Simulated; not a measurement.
# Na3Bi, before and after

A trial structure of Na3Bi was built thus: random cell by space group and Wyckoff sites (Cmmm, No. 65). Its size is a rough estimate.

start.cif

```cif
data_structure
_symmetry_space_group_name_H-M 'P 1'
_symmetry_Int_Tables_number 1
_cell_length_a 4.3009
_cell_length_b 4.3009
_cell_length_c 8.3624
_cell_angle_alpha 90.000
_cell_angle_beta 90.000
_cell_angle_gamma 96.006
_cell_volume 153.84
loop_
_atom_site_label
_atom_site_type_symbol
_atom_site_fract_x
_atom_site_fract_y
_atom_site_fract_z
_atom_site_occupancy
Na1 Na 0.00000 0.00000 0.78333 1
Na2 Na 0.00000 0.00000 0.21667 1
Na3 Na 0.50000 0.50000 0.50000 1
Bi1 Bi 0.00000 0.00000 0.50000 1
```

Method: DFT PBE, scalar-relativistic, plane waves, PAW. Cutoff 420 eV, Gaussian smearing, Γ-centred meshes. Cell and atoms relax first on a coarse mesh and then on a finer one. In between, the cell is made exact in the group found at 0.06 Å. In metals the finer mesh still leaves noise of several meV/atom or more. The steps can't lower the symmetry of their start. No spin polarisation.

end.cif

```cif
data_structure
_symmetry_space_group_name_H-M 'P 1'
_symmetry_Int_Tables_number 1
_cell_length_a 4.3769
_cell_length_b 4.3769
_cell_length_c 9.7433
_cell_angle_alpha 90.000
_cell_angle_beta 90.000
_cell_angle_gamma 90.000
_cell_volume 186.66
loop_
_atom_site_label
_atom_site_type_symbol
_atom_site_fract_x
_atom_site_fract_y
_atom_site_fract_z
_atom_site_occupancy
Na1 Na 0.00000 0.00000 0.81506 1
Na2 Na 0.00000 0.00000 0.18494 1
Na3 Na 0.50000 0.50000 0.50000 1
Bi1 Bi 0.00000 0.00000 0.50000 1
```

The symmetry goes from Cmmm (No. 65) to P4/mmm (No. 123). The volume per atom grows by 21.3 %, from 38.5 to 46.7 Å³. The shortest distance goes from 2.37 Å (Na–Bi) to 3.07 Å (Na–Bi). The energy falls by about 0.49 eV/atom (the start's value is from the coarse mesh).

| Quantity | Value |
| --- | --- |
| Volume per atom | 46.66 Å³ |
| Density | 2.47 g/cm³ |
| Energy over the elements | 0.00 eV/atom |
| Gap on the 12×12×6 mesh of the 4-atom cell | 0 eV (a metal) |

The zero of energy is the elements' standard structures at the same level; no fitted shifts are applied. The formation energy is too near zero to say whether this cell lies below the elements.

The last run used Gaussian smearing of 0.10 eV. The k mesh leaves some 4 meV/atom of noise in the energy of each metallic cell. Spin–orbit coupling, which can matter for Bi, is left out. A structure relaxed within its symmetry needn't be a true minimum. In all, the 3 runs took 97 s on 1 thread of INTEL(R) XEON(R) PLATINUM 8581C CPU @ 2.10GHz (Emerald Rapids) (shared host).
